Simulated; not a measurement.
KCmO2 in the NaFeO2-type structure

Computed with an electronic-structure code (plane waves, PAW, 420 eV cutoff): PBE+U (U_eff = 4 eV on Cm 5f) with spin–orbit coupling, two-component spinors, 8×8×8 k-mesh, Gaussian smearing of 0.05 eV; PAW files: the program's generated set soft_2.

```
K Cm O
1.0
     1.80622    1.04282    6.31053
    -1.80622    1.04282    6.31053
     0.00000   -2.08564    6.31053
K Cm O
1 1 2
Direct
  0.50000 0.50000 0.50000
  0.00000 0.00000 0.00000
  0.26928 0.26928 0.26928
  0.73072 0.73072 0.73072
```

The cell came from substitution into a structure type; whether the compound takes it is for experiment to say.

Magnetic state: ferromagnetic, site spin moments Cm 5.94; O 0.13 μB, along [001] (Cartesian), which lowers the symmetry.

The run above is the reference. The same cell was run again with other input settings; several of them aren't fit for production, so the rows show the settings' effect and aren't properties of the material.

| keys changed | outcome | ΔE (meV/atom) | P (GPa) | gap on the mesh (eV) | cell moment (μB) | largest force component (eV/Å) | SCF iterations | rough core-seconds | new warnings |
| --- | --- | --- | --- | --- | --- | --- | --- | --- | --- |
| none (reference) | converged | 0.0 | 0.1 | 2.19 | 6.69 | 0.000 | – | – | – |
| kpoints.mp_grid.grid: [8, 8, 8] → [10, 10, 10]; hamiltonian.dispersion: "d3bj" | converged | – | -3.4 | 2.19 | 6.69 | 0.006 | 16 | 240 | – |
| basis.ecutrho_ratio: 4 → 8; hamiltonian.hubbard: {"sites": [{"species": "Cm", "l": "f", "u_eff": 4.0}]} → {"sites": [{"species": "Cm", "l": "f", "u_eff": 3.0}], "double_counting": "fll"} | converged | – | -0.2 | 2.01 | 6.69 | 0.035 | 14 | 140 | – |
| hamiltonian.dispersion: "d3bj" | converged | – | -3.4 | 2.19 | 6.69 | 0.006 | 16 | 140 | – |
| hamiltonian.hubbard: {"sites": [{"species": "Cm", "l": "f", "u_eff": 4.0}]} → {"sites": [{"species": "Cm", "l": "f", "u_eff": 2.0}], "double_counting": "fll"} | converged | – | -0.6 | 1.79 | 6.69 | 0.074 | 14 | 130 | – |
| scf.initial_density.chi_scale: 0.3 | converged | 0.0 | 0.1 | 2.19 | 6.69 | 0.000 | 17 | 170 | – |
| basis.ecutrho_ratio: 4 → 12; basis.xc_grid: 2 | converged | 0.0 | 0.1 | 2.19 | 6.69 | 0.000 | 16 | 190 | – |

These changes also left energy (to 0.1 meV/atom), pressure, gap, moment and forces as in the reference: scf.occupations.method: "gaussian" → "methfessel_paxton"; scf.occupations.width: 0.05 → 0.005; scf.eigensolver.kind: "davidson"; basis.precision: "f64" | scf.convergence.dr2_threshold: 1e-06.

ΔE is the energy with the smearing extrapolated to zero. It is left out where the change alters the Hamiltonian or the spin treatment. The varied runs start from atomic densities (corrected by the program's trained start where that serves), with the default search for lower states unless a row changes it, while the reference went on from a saved state, so a magnet may end in another state whatever the setting.

Problem. What happens with these changes: scf.lower_state_search: "light"; basis.ecutwfc: 420 → "800 eV"; hamiltonian.hubbard: {"sites": [{"species": "Cm", "l": "f", "u_eff": 4.0}]} → {"sites": [{"species": "Cm", "l": "f", "u_eff": 5.0}], "double_counting": "fll"}?

Solution. outcome converged, P (GPa) 0.4, gap on the mesh (eV) 2.32, cell moment (μB) 6.70, largest force component (eV/Å) 0.032, SCF iterations 16, rough core-seconds 300.

The pair part of a dispersion correction pulls inward (a three-body part mostly pushes out), and in metals and ionic crystals with large ions it often overbinds.

Of the reference: Open d and f shells can converge to several self-consistent states; this is the one that the run reached. Site moments are of spin, integrated over Gaussian weights of 0.5 Å, which gives about a tenth less on f atoms than spheres do. No antiparallel order was tried.

Hardware for the timed runs behind this: 4 threads of Intel Xeon Platinum 8488C (Sapphire Rapids). The hosts were shared, and the program was a development build.
